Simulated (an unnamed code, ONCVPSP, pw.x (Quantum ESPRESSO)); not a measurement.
## What a changed setting does to a pw.x run (bcc Au)

Potential: optimised norm-conserving Vanderbilt (ONCV), ONCVPSP 4.0.1.1 (patched build), LDA (Perdew-Wang 92); core [Kr] 4d10 4f14, reference 5s2 5p6 5d10 6s0.5; waves: 5s+6s: rc 1.65 bohr, ncon 5, nbas 9, qcut 8.7 1/bohr, 2 projectors; 5p: rc 1.85 bohr, ncon 4, nbas 7, qcut 9.4 1/bohr, 2 projectors, debl 2.8 Ha; 5d: rc 1.80 bohr, ncon 3, nbas 8, qcut 8.1 1/bohr, 2 projectors, debl 1.7 Ha; local part: polynomial inside 1.05 bohr (lpopt 4, dvloc0 2 Ha); core correction: polynomial model core, fcfact 0.55.

The reference run (k-mesh 14³, cutoffs 75/300 Ry, Fermi–Dirac 0.01 Ry, mixing_beta 0.4, conv_thr 1e-9, no spin) gives -1.57 GPa at 16.597 Å³/atom, where all-electron LAPW gives 0.01 GPa. This run, with its own iteration cap, changes input_dft to sla+noc, a wrong or extreme entry chosen on purpose.

```
&control
  calculation='scf', prefix='x', pseudo_dir='./', outdir='./tmp', tstress=.true., disk_io='none'
/
&system
  ibrav=0, nat=1, ntyp=1, ecutwfc=75, ecutrho=300, nbnd=18,
  occupations='smearing', smearing='fd', degauss=0.01, input_dft='sla+noc'
/
&electrons
  conv_thr=1e-09, mixing_beta=0.4, electron_maxstep=70
/
ATOMIC_SPECIES
Au 1.0 Au.UPF
CELL_PARAMETERS angstrom
  -1.60690376 1.60690376 1.60690376
  1.60690376 -1.60690376 1.60690376
  1.60690376 1.60690376 -1.60690376
ATOMIC_POSITIONS crystal
Au 0.0000 0.0000 0.0000
K_POINTS automatic
14 14 14 0 0 0
```

```bash
pw.x < Au.scf.in > Au.scf.out
```

How does the run end?

It converges in 8 iterations; the free energy moves by +79.31 eV/atom and the pressure by +8.93 GPa. The functional is no longer that of the file, so the result is not meaningful.

```
Exchange-correlation= SLA+NOC
     Message from routine setup:
     using ibrav=0 with symmetry is DISCOURAGED, use correct ibrav instead
     lattice parameter (alat)  =       5.2596  a.u.
     unit-cell volume          =     112.0021 (a.u.)^3
     number of electrons       =        19.00
     number of Kohn-Sham states=           18
     kinetic-energy cutoff     =      75.0000  Ry
     charge density cutoff     =     300.0000  Ry
     scf convergence threshold =      1.0E-09
     Exchange-correlation= SLA+NOC
     number of k points=   104  Fermi-Dirac smearing, width (Ry)=  0.0100
     iteration #  1     ecut=    75.00 Ry     beta= 0.40
     total energy              =    -328.57029254 Ry
     estimated scf accuracy    <       0.93972298 Ry
     iteration #  2     ecut=    75.00 Ry     beta= 0.40
     total energy              =    -328.76317912 Ry
     estimated scf accuracy    <       0.00217144 Ry
     iteration #  3     ecut=    75.00 Ry     beta= 0.40
     total energy              =    -328.76364565 Ry
     estimated scf accuracy    <       0.00092551 Ry
     [... 2 iterations left out ...]
     iteration #  6     ecut=    75.00 Ry     beta= 0.40
     total energy              =    -328.76375639 Ry
     estimated scf accuracy    <       0.00000007 Ry
     iteration #  7     ecut=    75.00 Ry     beta= 0.40
     total energy              =    -328.76375641 Ry
     estimated scf accuracy    <          3.0E-09 Ry
     iteration #  8     ecut=    75.00 Ry     beta= 0.40
     the Fermi energy is    22.6903 ev
!    total energy              =    -328.76375641 Ry
     estimated scf accuracy    <          5.0E-10 Ry
     smearing contrib. (-TS)   =      -0.00113262 Ry
     The total energy is F=E-TS. E is the sum of the following terms:
     one-electron contribution =     -78.13430796 Ry
     hartree contribution      =      50.87943634 Ry
     xc contribution           =     -85.18689865 Ry
     ewald contribution        =    -216.32085353 Ry
     convergence has been achieved in   8 iterations
          total   stress  (Ry/bohr**3)                   (kbar)     P=       73.63
     Message from routine punch:
     Nothing written, as per user request (disk_io='none')
```

The run took about 47 s on one core of a shared host (Neoverse-N1, 64 threads, 498 GiB, load 25).

Quantum ESPRESSO was version 7.5.
